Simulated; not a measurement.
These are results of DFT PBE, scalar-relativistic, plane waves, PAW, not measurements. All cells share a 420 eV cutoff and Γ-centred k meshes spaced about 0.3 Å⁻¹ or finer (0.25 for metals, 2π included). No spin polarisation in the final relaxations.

Temperature and zero-point effects are left out. All come from trial cells, and lower structures may exist.

Question: Which of these relaxed structures of Nb₂PdS₅ is the lowest in energy?
A.

```
Nb Pd S
1.0
     6.27945   -1.65189    0.00000
     6.27945    1.65189    0.00000
    -4.76860    0.00000   15.01633
Nb Pd S
4 2 10
Direct
  0.43051 0.43051 0.81817
  0.56949 0.56949 0.18183
  0.85516 0.85516 0.62428
  0.14484 0.14484 0.37572
  0.00000 0.00000 0.50000
  0.00000 0.00000 0.00000
  0.35328 0.35328 0.49642
  0.64672 0.64672 0.50358
  0.16908 0.16908 0.11657
  0.83092 0.83092 0.88343
  0.92074 0.92074 0.11730
  0.07926 0.07926 0.88270
  0.74327 0.74327 0.30830
  0.25673 0.25673 0.69170
  0.50573 0.50573 0.69048
  0.49427 0.49427 0.30952
```

B.

```
Nb Pd S
1.0
     1.73872   -6.87898    0.00000
     1.73872    6.87898    0.00000
     0.00000    0.00000   15.49016
Nb Pd S
4 2 10
Direct
  0.78512 0.21488 0.60707
  0.78512 0.21488 0.89293
  0.21488 0.78512 0.39293
  0.21488 0.78512 0.10707
  0.32151 0.67849 0.75000
  0.67849 0.32151 0.25000
  0.41182 0.58818 0.88178
  0.41182 0.58818 0.61822
  0.70077 0.29923 0.75000
  0.16777 0.83223 0.55436
  0.16777 0.83223 0.94564
  0.58818 0.41182 0.11822
  0.58818 0.41182 0.38178
  0.29923 0.70077 0.25000
  0.83223 0.16777 0.44564
  0.83223 0.16777 0.05436
```

C.

```
Nb Pd S
1.0
     2.38037   -5.92602    0.00000
     2.38037    5.92602    0.00000
     0.00000    0.00000   12.42577
Nb Pd S
4 2 10
Direct
  0.11278 0.88722 0.93151
  0.11278 0.88722 0.56849
  0.88722 0.11278 0.43151
  0.88722 0.11278 0.06849
  0.77553 0.22447 0.75000
  0.22447 0.77553 0.25000
  0.92709 0.07291 0.88238
  0.92709 0.07291 0.61762
  0.65965 0.34035 0.92325
  0.65965 0.34035 0.57675
  0.07291 0.92709 0.38238
  0.07291 0.92709 0.11762
  0.34035 0.65965 0.42325
  0.34035 0.65965 0.07675
  0.22727 0.77273 0.75000
  0.77273 0.22727 0.25000
```

Answer: A. It has space group C2/m (No. 12); the next, B, with space group Cmcm (No. 63), lies 74 meV/atom higher. Counting S atoms around Nb and Pd (those within 1.25 times the shortest such distance or 1.15 times the sum of covalent radii, 1.27 where that leaves under three; a slash parts the counts of unlike sites), the lowest has Nb 6/7, Pd 4 and the next has Nb 6, Pd 4.

Weakly bound directions are ill-defined at this level, which has no dispersion term (Cmcm at 23.2 Å³/atom), and this can change margins and order among such cells. Cells relaxed within their symmetry can be saddle points. Some structure types and database cells were kept out of the candidates from the start, so a known form may be missing.

Time and hardware: 6 of the runs behind this (PBE cell relaxation; inputs of 16 atoms) needed 69 s to 17 min of wall time each (median 2 min), on 1 to 4 threads of Arm Neoverse V2. Launch command of the longest: `dft run input.yaml --threads 1 --pin off --max-ram 2560MiB --backend cpu --events-out ev --progress --plain --runs-dir out`. The hosts were shared with other jobs. The program was a development build.
